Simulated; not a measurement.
**Na₃Se₂: from a trial structure to a relaxed crystal**

Method: DFT PBE, scalar-relativistic, plane waves, PAW. Cutoff 420 eV, Γ-centred k mesh, Gaussian smearing, no spin polarisation in the final step.

The start puts Na₃Se₂ on the anti-tetradymite structure type (R-3m, No. 166), with Se in place of Bi, Na in place of Te, at a guessed volume.

```
CELL_PARAMETERS angstrom
1.93322 1.11614 8.96145
-1.93322 1.11614 8.96145
0.00000 -2.23229 8.96145
ATOMIC_POSITIONS crystal
Na 0.00000 0.00000 0.00000
Na 0.20950 0.20950 0.20950
Na 0.79050 0.79050 0.79050
Se 0.40000 0.40000 0.40000
Se 0.60000 0.60000 0.60000
```

Steps on the 6×6×6 mesh (5 atoms). 12 of 17 steps are shown, and the free energy counts from the last. Trial steps that were taken back and renewals of the plane-wave basis can be among the rows.

```
step  ΔF (meV/atom) V (Å³/atom) P (GPa) largest force component (eV/Å)
   1          270.0        23.20     5.12                           0.554
   2          184.1        25.67     2.27                           0.176
   4          137.6        29.10     0.03                           0.059
   5          127.1        29.59    -0.15                           0.037
   7           97.2        28.65    -0.85                           0.028
   8           76.2        27.43    -0.84                           0.117
  10           31.6        24.48    -0.04                           0.145
  11           42.6        23.86    -0.12                           0.485
  13           26.1        24.18    -0.11                           0.016
  14            6.4        24.18     1.16                           0.015
  16            0.0        25.23     0.00                           0.008
  17            0.0        25.23    -0.01                           0.008
```

A final relaxation ran on a 12×12×12 mesh. The relaxed crystal, R-3m (No. 166):

Space group R-3m:H (No. 166). a = 4.825 Å, b = 4.825 Å, c = 18.770 Å, α = 90.00°, β = 90.00°, γ = 120.00°
```
atom site symmetry x y z
  Na    3a       -3m  0.0000  0.0000  0.0000
  Na    6c        3m  0.3333  0.6667  0.8916
  Se    6c        3m  0.6667  0.3333  0.7490
```

```json
{
 "Volume per atom": "25.23 Å³",
 "Density": "2.99 g/cm³",
 "Energy over the elements": "-0.81 eV/atom",
 "Gap on the 12×12×12 mesh": "0 eV (a metal)"
}
```

Energies over the elements count from the elements' standard structures at the same level, with no empirical corrections.

The final run used a 12×12×12 mesh on its 5-atom cell and 0.10 eV smearing. The k mesh leaves about 4 meV/atom of noise in metals.

Symmetry constrained the relaxation, so the result can be a saddle point.

Cost: 3 runs of about 3.3 core-minutes in all, on Intel Xeon Platinum 8488C (Sapphire Rapids) (shared hosts).